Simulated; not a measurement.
## Sb started in the widest void in zincblende GaSb, 65 atoms, charge −1

All numbers come from an electronic-structure code (PAW, plane waves, no spin–orbit coupling) at the single k point (¼, ¼, ¼) without its symmetry partners. The atoms were relaxed with PBEsol in a fixed cell; other functionals are single points on those atoms unless said otherwise. The valence top and gap of the host come from its small cell on a dense mesh, with the band extrema sought between the mesh points, lined up by the mean potential, PBEsol gap 0.00 eV, r²SCAN gap 0.48 eV. The charge correction uses an assumed dielectric constant of 15.7.

Cell: a = 12.227 Å, b = 12.227 Å, c = 12.227 Å, α = 90.00°, β = 90.00°, γ = 90.00°.

Nearest atoms after relaxation, from the placed atom (for vacancies from the middle of the vacant sites): Ga at 2.77 Å, Ga at 2.78 Å, Ga at 2.79 Å, Sb at 2.81 Å, Sb at 2.82 Å, Sb at 2.82 Å, Ga at 3.44 Å.

Chemical potentials μ are those of reference phases of the elements at zero temperature by the same functional (the usual solids, diamond for C, grey Sn, and the molecules H2, N2, O2, F2, Cl2, Br2 and S8).

| functional | E(defect) − E(host) − Σ nμ + q·E_VBM (eV) | monopole (eV) | alignment (eV) | formation energy at E_F = VBM (eV) | moment (μB) | wall time, shared host |
| --- | --- | --- | --- | --- | --- | --- |
| PBEsol | 4.09 | 0.11 | -0.15 | 4.05 | 0 (no spin) | 10 s on NVIDIA GB200 (relaxation) |
| r²SCAN | 5.44 | 0.11 | -0.15 | 5.40 | 0 (no spin) | 5.6 s on NVIDIA GB200 |

Question: How does the monopole term follow by hand for this cubic cell?

Answer: q²·α·e²/(4πε₀)/(2εL) with the Madelung constant α = 2.837 and e²/4πε₀ = 14.40 eV·Å: 1 × 2.837 × 14.40 / (2 × 15.7 × 12.227) = 0.11 eV.

r²SCAN one-electron levels near the gap (the ten most localised at most), from the host's valence top, not corrected for the charge's images:

```
level (eV)  spin  filling  atoms sharing it  element of the atom with most weight
     -0.27  both     2.00              58.5                                spread
     -0.27  both     2.00              58.5                                spread
      0.15  both     2.00               8.2                                    Sb
```

The charge may sit partly in a band of the host, at the cell's one k point and not at the band edge; then the formation energy is too high and the charge correction doesn't apply as it stands.

All elements are taken at their own reference at once; growth conditions shift these energies, within the limits that competing phases set.

One k point and a cell of this size can leave errors of several tenths of an eV in such numbers.
